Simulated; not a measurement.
Cu2S (antifluorite) at its r2SCAN geometry, run at 3 levels of theory. No spin polarisation. The prototype was imposed, so other structures may be more stable.

The LDA input:
```yaml
crystal:
  lattice:
    - [0.0, 2.7645764416, 2.7645764416]
    - [2.7645764416, 0.0, 2.7645764416]
    - [2.7645764416, 2.7645764416, 0.0]
  atoms:
    - { symbol: S, position: [0.0, 0.0, 0.0] }
    - { symbol: Cu, position: [0.25, 0.25, 0.25] }
    - { symbol: Cu, position: [0.75, 0.75, 0.75] }
kpoints:
  mp_grid: { grid: [8, 8, 8] }
  band_path:
    path:
      - [0.0, 0.0, 0.0]
      - [0.5, 0.0, 0.5]
      - [0.625, 0.25, 0.625]
      - [0.375, 0.375, 0.75]
      - [0.5, 0.5, 0.5]
      - [0.5, 0.25, 0.75]
    npoints: 1
hamiltonian:
  xc: lda
scf:
  occupations: { method: fermi_dirac, width: 0.02 }
  n_extra_bands: 4
output:
  forces: true
  stress: true
  eigenvalues: true
```

Main results, then, where recorded, the levels near the gap in eV from the Fermi energy (columns number the bands from 0), one row a point of the path (Γ, X, U, K, L, W):
```
Crystal: 3 atoms, lattice volume = 42.259 Å³
Symmetry: 48 space group operations
Space group: Fm-3m (ITA 225)
```
```
Basis set: ecut = 420 eV, 869 PW (Γ)
Bands: 26, of which v1, the nominal top of the filled ones, is band 22 counted from 1 (21 counted from 0)
k-points: 29 of 512
Free energy (F): -13981.160144 eV
Internal energy: -13981.159989 eV  (E = F + TS)
E sigma→0 (E₀):  -13981.160067 eV
Entropy (-TS):   -0.000155 eV (-0.052 meV/atom)
Fermi energy:    12.921021 eV
--- Stress (GPa, compression-positive) ---
       -7.353352       0.000000       0.000000
        0.000000      -7.353352       0.000000
        0.000000       0.000000      -7.353352
  P = ⅓ Tr σ = -7.3534 GPa (-73.534 kbar)
```
```tsv
band_18	band_19	band_20	band_21	band_22	band_23	band_24
-1.980	-0.996	-0.014	-0.014	-0.014	3.193	3.193
-2.385	-2.363	-2.006	-1.796	1.623	1.799	7.247
-2.603	-2.519	-1.759	-1.593	1.847	4.035	5.854
-2.603	-2.519	-1.759	-1.593	1.847	4.035	5.854
-2.919	-2.767	-0.582	-0.582	0.460	4.456	4.456
-2.631	-2.557	-1.780	-1.780	4.019	4.380	4.380
```

LDA gives a gap of zero: filled and empty bands touch at Γ.

r2SCAN. Against the first input these blocks differ (the band path and keys that only write files left aside):
```yaml
hamiltonian:
  xc: r2scan
```

```
Basis set: ecut = 500 eV, 1067 PW (Γ)
Bands: 26, of which v1, the nominal top of the filled ones, is band 22 counted from 1 (21 counted from 0)
k-points: 29 of 512
Free energy (F): -14168.666318 eV
Internal energy: -14168.666166 eV  (E = F + TS)
E sigma→0 (E₀):  -14168.666242 eV
Entropy (-TS):   -0.000152 eV (-0.051 meV/atom)
Fermi energy:    13.144734 eV
--- Stress (GPa, compression-positive) ---
       -0.019052       0.000000       0.000000
        0.000000      -0.019052       0.000000
        0.000000       0.000000      -0.019052
  P = ⅓ Tr σ = -0.0191 GPa (-0.191 kbar)
```
```tsv
band_18	band_19	band_20	band_21	band_22	band_23	band_24
-1.933	-0.528	-0.014	-0.014	-0.014	3.592	3.592
-2.342	-2.312	-1.958	-1.752	1.920	2.179	7.970
-2.549	-2.467	-1.714	-1.568	2.213	4.392	6.408
-2.549	-2.467	-1.714	-1.568	2.213	4.392	6.408
-2.862	-2.695	-0.581	-0.581	0.916	4.807	4.807
-2.578	-2.505	-1.738	-1.738	4.270	4.832	4.832
```

With r2SCAN the gap closes, the bands meeting at Γ. The mean stress is close to zero (-0.02 GPa).

Question: In the first input these blocks are replaced (the band path and keys that only write files left aside):
```yaml
kpoints:
  mp_grid: { grid: [6, 6, 6] }
hamiltonian:
  xc: hse06
```
What comes out?

Answer:
```
Basis set: ecut = 420 eV, 869 PW (Γ)
Bands: 26, of which v1, the nominal top of the filled ones, is band 22 counted from 1 (21 counted from 0)
k-points: 16 of 216
Exchange kernel: α = 0.2500, screened, ω = 0.2079 Å⁻¹, Wigner–Seitz truncation, v(0) = 1046.5184 eV·Å³, q-mesh 6×6×6
hybrid outer 1: dexx = +3.509e-2 eV, tail = 1.92e-4 eV
hybrid outer 2: dexx = +1.737e-6 eV, tail = 1.50e-7 eV, Δε = 8.08e-3 eV
hybrid outer 3: dexx = +2.977e-9 eV, tail = 1.45e-9 eV, Δε = 3.87e-4 eV, ΔF = 3.18e-18 eV/Å
Free energy (F): -14151.572925 eV
Fermi energy:    12.626866 eV
--- Stress (GPa, compression-positive) ---
        3.107604       0.000000       0.000000
        0.000000       3.107604       0.000000
        0.000000       0.000000       3.107604
  P = ⅓ Tr σ = 3.1076 GPa (31.076 kbar)
```
```tsv
band_18	band_19	band_20	band_21	band_22	band_23	band_24
-2.771	-0.184	-0.184	-0.184	0.162	4.379	4.379
-3.080	-3.080	-2.820	-2.466	2.452	3.056	9.067
-3.445	-3.392	-2.422	-2.179	2.928	5.264	7.483
-3.445	-3.392	-2.422	-2.179	2.928	5.264	7.483
-3.795	-3.520	-0.925	-0.925	1.703	5.606	5.606
-3.467	-3.438	-2.458	-2.458	4.959	5.851	5.851
```
The HSE06 gap is direct at Γ: 0.35 eV. The mean pressure is +3.1 GPa (compression positive), so HSE06 would enlarge the cell's volume. The stress of a hybrid is loosely converged here.

The hybrids run on coarser meshes, which limits their stresses and small splittings of levels.

Totals of different functionals can't be compared.

Timing: 6 timed runs behind this (inputs of 3 atoms) took 1.5 to 83 s of wall time each (median 3.9 s), on 2 threads of Arm Neoverse V1. Of these: LDA single point, 1.5 s; r2SCAN single point, 3.4 s; r2SCAN relaxation, 11 s; HSE06 single point, 83 s. Launch command: `dft run input.yaml --threads 2 --pin off --max-ram 2211MiB --backend cpu --events-out ev --progress --plain --runs-dir out`. Each time covers all that its run computed. The hosts were shared, so the times are rough. The program was a development build.
